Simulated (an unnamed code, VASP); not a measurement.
## Si26PtC27 (Pt_Si): VASP beside the unnamed code

Aim: how closely do two programs agree when they are given the same cell, functional and k mesh? Of the first pair: The structure shown is the start of the unnamed-code relaxation below; VASP solves that cell, so the two are compared at the walk's first step.

Program: the unnamed code. Level of theory: plane waves, with VASP 6.6.1 beside it; r2SCAN. Results are calculated unless marked as measured.

## Step 1: Starting point

The cell holds 54 atoms: 26 Si, 27 C and 1 Pt. Cell: a = 9.242 Å, b = 9.242 Å, c = 9.242 Å, α = 60.0°, β = 60.0°, γ = 60.0°. It derives from SiC (SiC (F-43m)). Nearest the centre at fractional (0.333, 0.667, 0.667): Pt54 at 0.05 Å, C44 at 1.86 Å, C43 at 1.88 Å, C35 at 1.89 Å, C41 at 1.90 Å, Si16 at 3.03 Å, Si23 at 3.03 Å, Si25 at 3.04 Å. The cell carries charge −1.

## Step 2: unnamed code: relaxation, r2SCAN

The unnamed code runs on its PAW soft_1 files.

The two programs are compared at the cell with which this relaxation starts, whose forces are those of its first step.

File input.yaml:

```yaml
crystal:
  lattice:
    - [0.0, 6.53488873, 6.53488873]
    - [6.53488873, 0.0, 6.53488873]
    - [6.53488873, 6.53488873, 0.0]
  atoms:
    - { symbol: Si, position: [0.0, 0.0, 0.0] }
    - { symbol: C, position: [0.08333333, 0.08333333, 0.08333333] }
    - { symbol: Si, position: [0.0, 0.0, 0.33333333] }
    - { symbol: C, position: [0.08333333, 0.08333333, 0.41666667] }
    - { symbol: Si, position: [0.0, 0.0, 0.66666667] }
    - { symbol: C, position: [0.08333333, 0.08333333, 0.75] }
    - { symbol: Si, position: [0.0, 0.33333333, 0.0] }
    - { symbol: C, position: [0.08333333, 0.41666667, 0.08333333] }
    - { symbol: Si, position: [0.0, 0.33333333, 0.33333333] }
    - { symbol: C, position: [0.08333333, 0.41666667, 0.41666667] }
    - { symbol: Si, position: [0.0, 0.33333333, 0.66666667] }
    - { symbol: C, position: [0.08333333, 0.41666667, 0.75] }
    - { symbol: Si, position: [0.0, 0.66666667, 0.0] }
    - { symbol: C, position: [0.08333333, 0.75, 0.08333333] }
    - { symbol: Si, position: [0.0, 0.66666667, 0.33333333] }
    - { symbol: C, position: [0.08333333, 0.75, 0.41666667] }
    - { symbol: Si, position: [0.0, 0.66666667, 0.66666667] }
    - { symbol: C, position: [0.08333333, 0.75, 0.75] }
    - { symbol: Si, position: [0.33333333, 0.0, 0.0] }
    - { symbol: C, position: [0.41666667, 0.08333333, 0.08333333] }
    - { symbol: Si, position: [0.33333333, 0.0, 0.33333333] }
    - { symbol: C, position: [0.41666667, 0.08333333, 0.41666667] }
    - { symbol: Si, position: [0.33333333, 0.0, 0.66666667] }
    - { symbol: C, position: [0.41666667, 0.08333333, 0.75] }
    - { symbol: Si, position: [0.33333333, 0.33333333, 0.0] }
    - { symbol: C, position: [0.41666667, 0.41666667, 0.08333333] }
    - { symbol: Si, position: [0.33333333, 0.33333333, 0.33333333] }
    - { symbol: C, position: [0.41666667, 0.41666667, 0.41666667] }
    - { symbol: Si, position: [0.33333333, 0.33333333, 0.66666667] }
    - { symbol: C, position: [0.41666667, 0.41666667, 0.75] }
    - { symbol: Si, position: [0.33333333, 0.66666667, 0.0] }
    - { symbol: C, position: [0.41666667, 0.75, 0.08333333] }
    - { symbol: Si, position: [0.33333333, 0.66666667, 0.33333333] }
    - { symbol: C, position: [0.41666667, 0.75, 0.41666667] }
    - { symbol: Pt, position: [0.33333333, 0.66666667, 0.66666667] }
    - { symbol: C, position: [0.41666667, 0.75, 0.75] }
    - { symbol: Si, position: [0.66666667, 0.0, 0.0] }
    - { symbol: C, position: [0.75, 0.08333333, 0.08333333] }
    - { symbol: Si, position: [0.66666667, 0.0, 0.33333333] }
    - { symbol: C, position: [0.75, 0.08333333, 0.41666667] }
    - { symbol: Si, position: [0.66666667, 0.0, 0.66666667] }
    - { symbol: C, position: [0.75, 0.08333333, 0.75] }
    - { symbol: Si, position: [0.66666667, 0.33333333, 0.0] }
    - { symbol: C, position: [0.75, 0.41666667, 0.08333333] }
    - { symbol: Si, position: [0.66666667, 0.33333333, 0.33333333] }
    - { symbol: C, position: [0.75, 0.41666667, 0.41666667] }
    - { symbol: Si, position: [0.66666667, 0.33333333, 0.66666667] }
    - { symbol: C, position: [0.75, 0.41666667, 0.75] }
    - { symbol: Si, position: [0.66666667, 0.66666667, 0.0] }
    - { symbol: C, position: [0.75, 0.75, 0.08333333] }
    - { symbol: Si, position: [0.66666667, 0.66666667, 0.33333333] }
    - { symbol: C, position: [0.75, 0.75, 0.41666667] }
    - { symbol: Si, position: [0.66666667, 0.66666667, 0.66666667] }
    - { symbol: C, position: [0.75, 0.75, 0.75] }
  host:
    repeats: [3, 3, 3]
    atoms:
      - { symbol: Si, position: [0.0, 0.0, 0.0] }
      - { symbol: C, position: [0.25, 0.25, 0.25] }
total_charge: -1
basis:
  ecutwfc: 500
  xc_grid: 2
hamiltonian:
  xc: r2scan
  pseudopotentials: { kind: paw, paw: { folder: soft_1 } }
kpoints:
  mp_grid: { grid: [2, 2, 2], shift: [0.5, 0.5, 0.5] }
magnetization:
  spin_polarized: true
  initial_magnetization: 1
  spin_locking: { lock_magnetization: hard }
scf:
  occupations: { method: fixed }
  max_iter: 100
output:
  forces: true
  charged_corrections:
    epsilon: 7.06
    static_epsilon: 10.43
    defect_position: [0.333333, 0.666667, 0.666667]
relax:
  f_tol: 0.02
  max_steps: 80
  random_displacement: { amplitude: 0.05, seed: 3928 }
checkpoint:
  write: "../qm1_M1.relax.run"
  compress: false
  write_wavefunctions: true
  write_every: 100000
```

On the command line:

```
> dft run input.yaml --threads 4 --pin off --max-ram 7536MiB --backend cpu --events-out ev --progress --plain --runs-dir out
```

Numbers of over 12 decimals in the logs are rounded to 6 here.

Output:

```text
Warning: This run holds its total moment fixed (magnetization.spin_locking.lock_magnetization: hard) and mixes its density by anderson or broyden (scf.mixing.algorithm, typed or taken by auto). Slabs with a fixed moment have converged under broyden above another state at the same moment, at the default mixing steps and at smaller ones, and under scf.lower_state_search: standard, light or off a state that such a mixer [...]
Engine: dft, aarch64-unknown-linux-gnu
Pseudopotentials: kind: paw
Pseudopotential: Si, paw, valence charge 4, recommended cutoff 500 eV (meta_gga), soft_1/Si.paw
Pseudopotential: C, paw, valence charge 4, recommended cutoff 500 eV (meta_gga), soft_1/C.paw
Pseudopotential: Pt, paw, valence charge 18, recommended cutoff 500 eV (meta_gga), soft_1/Pt.paw
Functional definition: r2SCAN
  parameter k0 = 0.174
  parameter k1 = 0.065
  parameter a1 = 4.9479
  exchange = r2scan_x(k0 = k0, k1 = k1, a1 = a1)
  correlation = r2scan_c
Crystal: 54 atoms, lattice volume = 558.142 Å³
Basis set: ecut = 500 eV, 14163 PW (Γ), exchange–correlation on 144×144×144 points (8 copies of the dense FFT grid, shifted against one another)
Bands: 170, of which v1, the nominal top of the filled ones, is band 116 counted from 1 (115 counted from 0)
Symmetry: 1 space group operations
k-points: 4 of 8 (time reversal used)
Non-local potential: Si, projectors of the file, l = 0: 2, l = 1: 2, l = 2: 1
Non-local potential: C, projectors of the file, l = 0: 2, l = 1: 2, l = 2: 1
Non-local potential: Pt, projectors of the file, l = 0: 3, l = 1: 2, l = 2: 2, l = 3: 1
PAW form: soft (Blöchl's): semilocal exchange-correlation on the pseudo side does not see the compensation charge
PAW frozen core: Si, regenerated for the run's functional (the file was generated under x = pbe(κ = 0.804, μ = 0.219515), c = pbe(β = 0.066725))
PAW frozen core: C, regenerated for the run's functional (the file was generated under x = pbe(κ = 0.804, μ = 0.219515), c = pbe(β = 0.066725))
PAW frozen core: Pt, regenerated for the run's functional (the file was generated under x = pbe(κ = 0.804, μ = 0.219515), c = pbe(β = 0.066725))
PAW one-centre angular grid: Si, 302 points (default); XC on 160 Gauss nodes
PAW one-centre angular grid: C, 302 points (default); XC on 219 of its mesh's 2255 points in the sphere
PAW one-centre angular grid: Pt, 590 points (default); XC on 160 Gauss nodes
Initial density: superposition of atomic densities (chi_scale 0.1, normalization cell)
Starting moments: Σ|m| = 1 μB on 54 of 54 sites
Initial wavefunctions: pseudopotential atomic-orbital guess
Functional: x = r2scan, c = r2scan; τ floored in thin density (d = 2e-4 eV/Å³)
SCF iter   1: F=—  HF=-35984.230195 eV  |F-HF|=—  |Δ(HF+E_count)|=         —  Δρ=7.62e-2 (↑7.44e-2 ↓7.62e-2)  dr2=1.68e2  dr2_τ=4.16e0  dr2_m=2.15e-2  M=1.000 μB ∫|m|=1.000 μB  β_m=1.20  ethr=3.10e-3  ⟨swp⟩=5.0  Hψ=4712  notcnv=0  defer=412
preconditioner: auto → Resta (q_TF=auto, 2.355 Å⁻¹)  ε∞=4.0  [insulator: Δε(μ)=0.047 eV  Ē_g=13.467 eV  n_scr=136 (ndim 8)  ℏωp=23.5 eV  f_vac=0.000  ε∞_Penn≈4.0]
spin=Collinear: Resta preconditioning applied to the charge; magnetization (m = ρ↑ − ρ↓) channel mixes plain (no charge-response kernel on spin).
SCF iter   2: F=—  HF=-35953.348757 eV  |F-HF|=—  |Δ(HF+E_count)|=    3.09e1  Δρ=4.19e-2 (↑4.19e-2 ↓4.14e-2)  dr2=4.58e1  dr2_τ=5.43e-1  dr2_m=1.43e-2  M=1.000 μB ∫|m|=1.047 μB  β_m=1.20  ethr=3.10e-3  ⟨swp⟩=3.4  Hψ=2445  notcnv=0  defer=418  κ⁻¹=1.0e0(r=1)
SCF iter   3: F=—  HF=-35945.264253 eV  |F-HF|=—  |Δ(HF+E_count)|=    8.08e0  Δρ=2.08e-2 (↑2.08e-2 ↓2.08e-2)  dr2=9.25e0  dr2_τ=7.02e-2  dr2_m=3.51e-3  M=1.000 μB ∫|m|=1.089 μB  β_m=1.20  ethr=3.10e-3  ⟨swp⟩=2.8  Hψ=2304  notcnv=0  defer=419  κ⁻¹=1.4e-1(r=2)
SCF iter   4: F=—  HF=-35945.083708 eV  |F-HF|=—  |Δ(HF+E_count)|=   1.81e-1  Δρ=1.07e-2 (↑1.07e-2 ↓1.07e-2)  dr2=1.46e0  dr2_τ=8.44e-3  dr2_m=6.04e-4  M=1.000 μB ∫|m|=1.083 μB  β_m=1.20  ethr=3.10e-3  ⟨swp⟩=3.0  Hψ=2317  notcnv=0  defer=419  κ⁻¹=7.0e-3(r=3)
SCF iter   5: F=—  HF=-35945.315514 eV  |F-HF|=—  |Δ(HF+E_count)|=   2.32e-1  Δρ=5.44e-3 (↑5.44e-3 ↓5.40e-3)  dr2=3.80e-1  dr2_τ=2.54e-3  dr2_m=2.43e-4  M=1.000 μB ∫|m|=1.066 μB  β_m=1.20  ethr=6.33e-4  ⟨swp⟩=2.0  Hψ=994  notcnv=0  defer=420  κ⁻¹=1.8e-3(r=4)
[...]
k-point 2 ↑: bands = [... 112 lower, 9.2400, 9.5854, 10.7337, 11.0914, 11.5099, 12.3284, 13.3530, 13.3708, ... 50 higher]
  k-point 3 ↓: bands = [... 112 lower, 9.2591, 9.6414, 10.9270, 11.5341, 11.6649, 12.3879, 13.3626, 13.4011, ... 50 higher]
--- Relaxed structure (6 steps of the walk, 6 accepted, 0 SCFs on fresh bases) ---
  F+E_penalty+E_count = -35948.78467670 eV   max|allowed force component| = 4.148e-3 eV/Å
  atoms:
    - { symbol: Si, position: [-0.00164095, 0.000482099, -7.770971814905403e-5] }
    - { symbol: C, position: [0.081706, 0.084139, 0.083250] }
    - { symbol: Si, position: [-0.00167644, 0.00047882, 0.333470] }
    - { symbol: C, position: [0.081272, 0.084620, 0.416354] }
    - { symbol: Si, position: [-0.0023714, 0.00202571, 0.666549] }
    - { symbol: C, position: [0.081281, 0.084628, 0.750188] }
    - { symbol: Si, position: [-0.00137708, 0.334417, -0.000449915] }
    - { symbol: C, position: [0.081791, 0.417584, 0.083184] }
    - { symbol: Si, position: [-0.00165604, 0.334107, 0.332802] }
    - { symbol: C, position: [0.081574, 0.417365, 0.416739] }
    - { symbol: Si, position: [-0.00178635, 0.334041, 0.667194] }
    - { symbol: C, position: [0.081680, 0.417488, 0.749876] }
    - { symbol: Si, position: [-0.00194694, 0.667872, 0.000315339] }
    - { symbol: C, position: [0.081223, 0.750781, 0.084007] }
    - { symbol: Si, position: [-0.00244195, 0.667835, 0.333390] }
    - { symbol: C, position: [0.081047, 0.750874, 0.416299] }
    - { symbol: Si, position: [-0.0023661, 0.667773, 0.666310] }
    - { symbol: C, position: [0.057558, 0.759941, 0.757133] }
    - { symbol: Si, position: [0.332209, 2.5352683917873042e-5, -0.000405551] }
    - { symbol: C, position: [0.414978, 0.084046, 0.083278] }
    - { symbol: Si, position: [0.331264, 0.00101708, 0.333093] }
    - { symbol: C, position: [0.414583, 0.083735, 0.417086] }
    - { symbol: Si, position: [0.331625, -3.1083802361775437e-6, 0.667754] }
    - { symbol: C, position: [0.414486, 0.084145, 0.749675] }
    - { symbol: Si, position: [0.332065, 0.333865, 0.00027709] }
    - { symbol: C, position: [0.414975, 0.417038, 0.083965] }
    - { symbol: Si, position: [0.332038, 0.333352, 0.333360] }
    - { symbol: C, position: [0.415089, 0.416827, 0.416275] }
    - { symbol: Si, position: [0.331963, 0.333427, 0.666283] }
    - { symbol: C, position: [0.424144, 0.393369, 0.757043] }
    - { symbol: Si, position: [0.331748, 0.667575, 0.000243314] }
    - { symbol: C, position: [0.414359, 0.750159, 0.083626] }
    - { symbol: Si, position: [0.331196, 0.666976, 0.332474] }
    - { symbol: C, position: [0.421997, 0.757706, 0.392766] }
    - { symbol: Pt, position: [0.330474, 0.666248, 0.665946] }
    - { symbol: C, position: [0.421849, 0.757720, 0.759110] }
    - { symbol: Si, position: [0.664827, 0.000607282, -0.000191571] }
    - { symbol: C, position: [0.748126, 0.083933, 0.083609] }
    - { symbol: Si, position: [0.664383, 0.000165947, 0.333867] }
    - { symbol: C, position: [0.748090, 0.083872, 0.416897] }
    - { symbol: Si, position: [0.664455, 0.000250301, 0.667427] }
    - { symbol: C, position: [0.748340, 0.084136, 0.750075] }
    - { symbol: Si, position: [0.664681, 0.334167, -9.156848748437252e-5] }
    - { symbol: C, position: [0.748341, 0.417512, 0.083236] }
    - { symbol: Si, position: [0.664706, 0.334106, 0.333458] }
    - { symbol: C, position: [0.748864, 0.417041, 0.416333] }
    - { symbol: Si, position: [0.666220, 0.333435, 0.666523] }
    - { symbol: C, position: [0.748800, 0.417101, 0.750177] }
    - { symbol: Si, position: [0.664237, 0.668013, -0.00039886] }
    - { symbol: C, position: [0.748256, 0.750773, 0.083292] }
    - { symbol: Si, position: [0.665247, 0.667035, 0.333101] }
    - { symbol: C, position: [0.747946, 0.750377, 0.417093] }
    - { symbol: Si, position: [0.664162, 0.667450, 0.667750] }
    - { symbol: C, position: [0.748341, 0.750283, 0.749681] }
```

The job ended after 6.1 min (4 threads of Arm Neoverse V2, shared host; peak memory 3.4 GiB).

## Step 3: VASP: single point, r2SCAN, start cell, pair 1

The same cell, functional and mesh now go to VASP, with its own data sets.

Lines of VASP's logs that name or quote its potential files are left out.

File INCAR:

```
SYSTEM = Si26PtC27
PREC = Accurate
ENCUT = 580
EDIFF = 1E-06
NELM = 200
ISMEAR = 0
SIGMA = 0.01
LREAL = Auto
ALGO = Normal
METAGGA = R2SCAN
LASPH = .TRUE.
NELECT = 223
NBANDS = 152
ISPIN = 2
MAGMOM = -0 0 0 0 0 0 -0 -0 0 -0 0 0 -0 -0 0 -0 0 0 0 -0 -0 0 0 -0 0 0 0 0 0 0 0 0 0 0 0.06 -0 0 0.03 0 0 0.06 0.01 -0.01 0.12 0 -0 0.01 0 0 0 0 0 0.03 0.18
LMAXMIX = 4
LORBIT = 11
LWAVE = .FALSE.
LCHARG = .FALSE.
ISIF = 2
ISYM = 0
NUPDOWN = 1
GGA_COMPAT = .FALSE.
LMIXTAU = .TRUE.
KPAR = 4
```

File POSCAR:

```
Si26PtC27
1.0
    0.0000000000      6.5348887282      6.5348887282
    6.5348887282      0.0000000000      6.5348887282
    6.5348887282      6.5348887282      0.0000000000
Si C Pt
26 27 1
Direct
    0.0005840191      0.9956373396      0.0058910720
    0.9954085676      0.9971518260      0.3379678816
    0.9942184938      0.0020649931      0.6711655978
    0.9943181894      0.3321280729      0.0041818616
    0.0017305574      0.3386441747      0.3309419777
    0.9954628149      0.3387170145      0.6641683096
    0.0055578605      0.6614299309      0.9995415377
    0.9950385536      0.6641855249      0.3372468288
    0.9986284388      0.6681910254      0.6613785146
    0.3280304515      0.0031332592      0.9980641598
    0.3379244991      0.9957410139      0.3300633094
    0.3325325174      0.9972282619      0.6731346444
    0.3335948921      0.3325947220      0.9948619630
    0.3358074011      0.3379121041      0.3316214078
    0.3310194848      0.3294349131      0.6667156368
    0.3331055953      0.6680490184      0.9941353248
    0.3280558536      0.6670532095      0.3327309141
    0.6609943458      0.9988375472      0.0025067757
    0.6650990829      0.9990917213      0.3294627636
    0.6615009344      0.0015591696      0.6718553571
    0.6636805431      0.3390996530      0.9961089621
    0.6672616293      0.3342121941      0.3272893524
    0.6613662726      0.3383799009      0.6683662388
    0.6609420114      0.6680239988      0.9995012157
    0.6628578818      0.6632219278      0.3386721017
    0.6653366539      0.6643074091      0.6637995198
    0.0790885693      0.0835062421      0.0813565498
    0.0845957021      0.0806548546      0.4223128526
    0.0770671883      0.0847444422      0.7540857549
    0.0784780004      0.4223730678      0.0839184909
    0.0878028722      0.4187284763      0.4108530553
    0.0862362809      0.4181632792      0.7434300264
    0.0800582874      0.7538943974      0.0870521326
    0.0831630840      0.7440667626      0.4212487181
    0.0826614687      0.7478109733      0.7464703230
    0.4105176249      0.0876954488      0.0839974517
    0.4146064474      0.0853139240      0.4116879586
    0.4112614785      0.0856785820      0.7546238666
    0.4196354543      0.4196590201      0.0769612186
    0.4102233583      0.4198971267      0.4174283777
    0.4139941952      0.4153476995      0.7474298650
    0.4129092494      0.7491829170      0.0897005327
    0.4201092190      0.7523408897      0.4172739756
    0.4109643808      0.7487559014      0.7530539087
    0.7509900633      0.0785767779      0.0889477272
    0.7504653413      0.0863900708      0.4195305558
    0.7451924895      0.0867679655      0.7473181569
    0.7499982331      0.4229026866      0.0805485788
    0.7483921614      0.4180085712      0.4115977505
    0.7443490168      0.4152935288      0.7533490171
    0.7535092340      0.7460399408      0.0874602497
    0.7520260412      0.7533060936      0.4101737017
    0.7449318883      0.7528458715      0.7544492653
    0.3376473712      0.6699598390      0.6625881756
```

File KPOINTS:

```
Points of the shifted mesh
8
Reciprocal
 0.2500000000  0.2500000000  0.2500000000 1
 0.2500000000  0.2500000000  0.7500000000 1
 0.2500000000  0.7500000000  0.2500000000 1
 0.2500000000  0.7500000000  0.7500000000 1
 0.7500000000  0.2500000000  0.2500000000 1
 0.7500000000  0.2500000000  0.7500000000 1
 0.7500000000  0.7500000000  0.2500000000 1
 0.7500000000  0.7500000000  0.7500000000 1
```

Potentials, in the order of the species: Si, C and Pt (PBE family, release 64).

On the command line:

```
> mpirun -np 8 vasp_std
```

Output:

```text
[banner, memory and clock lines left out]
running    8 mpi-ranks, on    1 nodes
[...]
|                                                                             |
|           W    W    AA    RRRRR   N    N  II  N    N   GGGG   !!!           |
|           W    W   A  A   R    R  NN   N  II  NN   N  G    G  !!!           |
|           W    W  A    A  R    R  N N  N  II  N N  N  G       !!!           |
|           W WW W  AAAAAA  RRRRR   N  N N  II  N  N N  G  GGG   !            |
|           WW  WW  A    A  R   R   N   NN  II  N   NN  G    G                |
|           W    W  A    A  R    R  N    N  II  N    N   GGGG   !!!           |
|                                                                             |
|     For optimal performance we recommend to set                             |
|       NCORE = 2 up to number-of-cores-per-socket                            |
|     NCORE specifies how many cores store one orbital (NPAR=cpu/NCORE).      |
|     This setting can greatly improve the performance of VASP for DFT.       |
[...]
DAV:   5    -0.633276516826E+03   -0.47361E-01   -0.47302E-01  5936   0.155E+00BRMIX: very serious problems
 the old and the new charge density differ
 old charge density:   222.00000 new  223.00000
BRMIX: very serious problems
 the old and the new charge density differ
 old charge density:   222.00000 new  223.00000
BRMIX: very serious problems
 the old and the new charge density differ
 old charge density:   222.00000 new  223.00000
BRMIX: very serious problems
 the old and the new charge density differ
 old charge density:   222.00000 new  223.00000
    0.594E+01
DAV:   6    -0.567852063093E+03    0.65424E+02   -0.17680E+02  5584   0.318E+01    0.390E+01
DAV:   7    -0.544697042068E+03    0.23155E+02   -0.28896E+01  5440   0.213E+01    0.168E+01
DAV:   8    -0.546469238340E+03   -0.17722E+01   -0.43267E+00  5744   0.615E+00    0.861E+00
DAV:   9    -0.546520216406E+03   -0.50978E-01   -0.53981E-01  5592   0.244E+00    0.382E+00
[...]
DAV:  17    -0.546546195381E+03    0.17964E-05   -0.30788E-06  4248   0.556E-03    0.428E-03
DAV:  18    -0.546546198533E+03   -0.31513E-05   -0.23949E-06  3712   0.502E-03    0.216E-03
DAV:  19    -0.546546198739E+03   -0.20679E-06   -0.42319E-07  2824   0.184E-03
   1 F= -.54654620E+03 E0= -.54654619E+03  d E =-.209748E-04  mag=     1.0000
```

OUTCAR, selected parts (step 3):

```text
  FREE ENERGIE OF THE ION-ELECTRON SYSTEM (eV)
  ---------------------------------------------------
  free  energy   TOTEN  =      -546.5461987393 eV

  energy  without entropy=     -546.5461777645  energy(sigma->0) =     -546.54618825

 magnetization (x)
# of ion       s       p       d       tot
------------------------------------------
    1        0.000   0.000   0.000   0.000
    2        0.000   0.000   0.000   0.001
    3        0.002   0.004   0.000   0.006
    4        0.000   0.000   0.000   0.000
    5       -0.000  -0.000   0.000  -0.000
    6       -0.000  -0.000   0.000  -0.001
    7        0.002   0.003   0.000   0.005
    8       -0.000  -0.000   0.000  -0.001
    9        0.003   0.004   0.000   0.007
   10       -0.000  -0.001   0.000  -0.001
   11        0.001   0.002   0.000   0.004
   12        0.001   0.003   0.000   0.004
   13        0.001   0.001   0.000   0.002
[...]
--------------------------------------------------
tot          0.049   0.368   0.209   0.627
```

The run ends at a pressure of 7.88 GPa, with forces up to 7.1 eV/Å.

(Continued in part 2 of 2.)

[Lines on the potential files, build, host, timing and source positions are cut from VASP's logs without a mark.]

[Logs are printed without paths, hosts, clocks, repeated set-up lines and the standing remarks that a program may print on its own settings, such as how far it seeks lower states.]

[Hosts, paths, dates, database ids (printed as entryN), source tags and the programs' standing remarks are cut or masked in the printed files.]

[VASP runs that did not converge can be left out without a line of their own.]
